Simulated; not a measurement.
An input (plane waves, PAW) for GdP in the PbO-type structure that has something wrong with it:

```yaml
crystal:
  lattice:
    - [5.0723046535, 0.0, 0.0]
    - [0.0, 5.0723046535, 0.0]
    - [0.0, 0.0, 3.455917048]
  atoms:
    - { symbol: Gd, position: [0.5, 0.0, 0.3598196027], spin: 7.0 }
    - { symbol: Gd, position: [0.0, 0.5, 0.6401803973], spin: 7.0 }
    - { symbol: P, position: [0.0, 0.0, 0.0] }
    - { symbol: P, position: [0.5, 0.5, 0.0] }
basis:
  ecutwfc: 420
  ecutrho_ratio: 4
kpoints:
  mp_grid: { grid: [6, 6, 10] }
hamiltonian:
  xc: pbe
  hubbard: { sites: [{ species: Gd, l: f, u_eff: 6.0 }] }
scf:
  max_iter: 50
output:
  forces: true
  stress: true
magnetization:
  spin_polarized: true
```

Launched as:
```sh
dft run input.yaml --threads 2 --pin off --max-ram 2662MiB --backend cpu --events-out ev --progress --plain --runs-dir out
```

Task: What is wrong with it?

Result: No occupation method. Against the sound input: scf.occupations: {"method": "gaussian", "width": 0.05} → null (the cap on iterations is only a precaution).

What the program printed:

```
Error: YAML parse error: `scf.occupations.method` is required: fixed only where the cell keeps a band gap throughout the run, explicit beside scf.occupations.values (under evaluate: without them), else a smearing such as fermi_dirac (scf.occupations.width is optional; its entry in the input reference gives the default)
```

The input was refused before any iteration. It ran for 0.02 s on 2 threads of Arm Neoverse V2 (shared host), peak memory 0.023 GiB. The run before the change (PBE+U (U_eff = 6 eV on Gd 4f), 420 eV, 6×6×10 mesh) gave:

```tsv
run	P (GPa)	gap on the mesh (eV)	cell moment (μB)	largest force component (eV/Å)
sound	0.0	metal	14.14	0.007
```

The two runs also differ in their start: the sound one had the moments 7.75, 7.75, 0.00, 0.00 μB typed, and went on from the state of an earlier run.

This is a trial structure: such lanthanide and actinide compounds mostly take the rock-salt structure.

Of that run: The run wasn't fully tested for a lower electronic state.
